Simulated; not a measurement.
Relaxation: NiO

Run with:

```bash
dft run input.yaml --threads 2 --pin off --max-ram 4096MiB --backend cpu --events-out ev --progress --plain --runs-dir out
```

The input file (plane waves):

```yaml
crystal:
  lattice:
    - [4.12809718, 2.06404859, 2.06404859]
    - [2.06404859, 4.12809718, 2.06404859]
    - [2.06404859, 2.06404859, 4.12809718]
  atoms:
    - { symbol: Ni, position: [0.0, 0.0, 0.0], spin: 2.0 }
    - { symbol: Ni, position: [0.5, 0.5, 0.5], spin: -2.0 }
    - { symbol: O, position: [0.25, 0.25, 0.25] }
    - { symbol: O, position: [0.75, 0.75, 0.75] }
kpoints:
  mp_grid: { grid: [7, 7, 7], shift: [0, 0, 0] }
magnetization:
  spin_polarized: true
scf:
  occupations: { method: fermi_dirac }
  lower_state_search: "off"
hamiltonian:
  pseudopotentials: { kind: paw }
  xc: r2scan
  hubbard:
    projectors: all-electron-ortho-atomic
    sites: [{ species: Ni, l: d, u_eff: 4.68 }]
basis:
  ecutwfc: 500
  fft_grid_basis: typed
relax:
  max_steps: 60
  cell: { p_target: 0.0 }
  f_tol: 0.03
output:
  forces: true
  stress: true
  eigenvalues: true
  bader: true
  populations: true
  elf: true
  write_potential: true
  volumetric_format: npy
  dos:
    e_range: [-12, 8]
    de: 0.05
    projected: { site_lists: { Ni: [Ni], O: [O] } }
checkpoint:
  read: saved_state
```

Origin of the cell: a known structure type with other elements, at an estimated volume, so it need not be a known compound.

The smearing width isn't typed, so it takes its default of 0.1 eV.

The saved state is a converged single point of the same cell, with its larger moments on Ni1 up, Ni2 down.

Steps («new basis» is an SCF on plane waves selected anew at the same cell):

| step | ΔF (meV/atom) | max force component (eV/Å) | P (GPa) | volume (Å³) | SCF iterations | step was |
| --- | --- | --- | --- | --- | --- | --- |
| 1 | 0.0 | 0.000 | 12.18 | 35.17 | 11 | accepted |
| 2 | -12.6 | 0.000 | 5.69 | 36.11 | 7 | accepted |
| 3 | -16.3 | 0.000 | 0.44 | 36.98 | 7 | accepted |
| 4 | -16.3 | 0.000 | 0.02 | 37.05 | 5 | accepted |
| 5 | -17.1 | 0.000 | 0.03 | 37.05 | 8 | new basis |

Step 1, with forces in eV/Å:

```xyz
4
Lattice="4.128 2.064 2.064 2.064 4.128 2.064 2.064 2.064 4.128" Properties=species:S:1:pos:R:3:forces:R:3 pbc="T T T" step=1
Ni    0.000    0.000    0.000    0.000    0.000    0.000
Ni    4.128    4.128    4.128    0.000    0.000    0.000
O     2.064    2.064    2.064    0.000    0.000    0.000
O     6.192    6.192    6.192    0.000    0.000    0.000
```

Step 2, with forces in eV/Å:

```xyz
4
Lattice="4.162 2.079 2.079 2.079 4.162 2.079 2.079 2.079 4.162" Properties=species:S:1:pos:R:3:forces:R:3 pbc="T T T" step=2
Ni    0.000    0.000    0.000    0.000    0.000    0.000
Ni    4.160    4.160    4.160    0.000    0.000    0.000
O     2.080    2.080    2.080    0.000    0.000    0.000
O     6.240    6.240    6.240    0.000    0.000    0.000
```

Step 3, with forces in eV/Å:

```xyz
4
Lattice="4.195 2.095 2.095 2.095 4.195 2.095 2.095 2.095 4.195" Properties=species:S:1:pos:R:3:forces:R:3 pbc="T T T" step=3
Ni    0.000    0.000    0.000    0.000    0.000    0.000
Ni    4.193    4.193    4.193    0.000    0.000    0.000
O     2.096    2.096    2.096    0.000    0.000    0.000
O     6.289    6.289    6.289    0.000    0.000    0.000
```

Step 5, with forces in eV/Å:

```xyz
4
Lattice="4.198 2.097 2.097 2.097 4.198 2.097 2.097 2.097 4.198" Properties=species:S:1:pos:R:3:forces:R:3 pbc="T T T" step=5
Ni    0.000    0.000    0.000    0.000    0.000    0.000
Ni    4.196    4.196    4.196    0.000    0.000    0.000
O     2.098    2.098    2.098    0.000    0.000    0.000
O     6.294    6.294    6.294    0.000    0.000    0.000
```

```
Free energy lowered by                                  : 17.1 meV/atom
Volume change                                           : 5.35 %
Final pressure                                          : 0.03 GPa
Relaxation steps listed                                 : 5
Gap on the mesh                                         : 3.64 eV
Site moments at the end (small spheres, which read low) : Ni1 +1.7, Ni2 -1.7 μB
Total moment                                            : 0.00 μB
```

Caveats: the magnetic state was chosen at the start cell and may not be the lowest after relaxing; the relaxation held the start's symmetry, so the end may be a saddle point.

The run took 72 s of wall time on 2 CPU thread(s) of a shared host, from a saved density.
